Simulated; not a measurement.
Level of theory: DFT PBE, scalar-relativistic, plane waves, PAW. All cells share a 420 eV cutoff and Γ-centred k meshes spaced about 0.3 Å⁻¹ or finer (0.25 for metals, 2π included). Collinear spin where magnetic atoms keep a moment.

Temperature and zero-point effects are left out.

Compare these two cells of Be2CoO3, each relaxed at this level.

A. (ferromagnetic moments up to 2.2 μB) Space group R-3m (No. 166), trigonal, a = 5.117 Å, c = 9.421 Å. Be has 3 O at 1.56 Å and 1 Co at 2.06 Å; around Co lie 2 Be at 2.06 Å and 6 O at 2.16 Å; O is surrounded by 2 Be at 1.56 Å and 2 Co at 2.16 Å.

B. (no moments) Space group P3m1 (No. 156), trigonal, a = 2.727 Å, c = 10.785 Å. Be on its first site has 3 O at 1.57 Å; around Be on its second site lie 3 O at 1.57 Å; Co is surrounded by 3 O at 1.76 Å; around O on its first site lie 3 Co at 1.76 Å; O on its second site has 3 Be at 1.57 Å; 1 more site not described.

Task: Which is lower in energy, and by how much?

Result: B is lower, by 0.49 eV/atom. A has space group R-3m (No. 166), 11.9 Å³/atom and no gap on its mesh; B has space group P3m1 (No. 156), 11.6 Å³/atom and no gap. Counting O atoms around Be and Co (those within 1.25 times the shortest such distance or 1.15 times the sum of covalent radii), A has Be 3, Co 6 and B has Be 3, Co 3. Their magnetic states differ too. Both come from trial cells of a structure search.

Weakly bound directions are ill-defined at this level, which has no dispersion term (P3m1), and this can change margins and order among such cells. No Hubbard U is applied to the open shell of Co. In P3m1 an odd number of electrons in the primitive cell allows no gap without spin; a larger cell or a magnetic state could open one. A magnetic state wasn't ruled out in cells without spin, among them P3m1. Another magnetic order may lie lower. In such compounds a missing gap is often an artefact of a semilocal functional without U, since the open shell pins the Fermi level. Cells relaxed within their symmetry can be saddle points.

Cost: 3 of the runs behind this (inputs of 6 atoms; 1 unconverged or failed) lasted 1.9 to 4.7 min of wall time each, on one thread of Arm Neoverse V2. Launch command: `dft run input.yaml --threads 1 --pin off --max-ram 2560MiB --backend cpu --events-out ev --progress --plain --runs-dir out`. The hosts were shared, and the program was a development build.
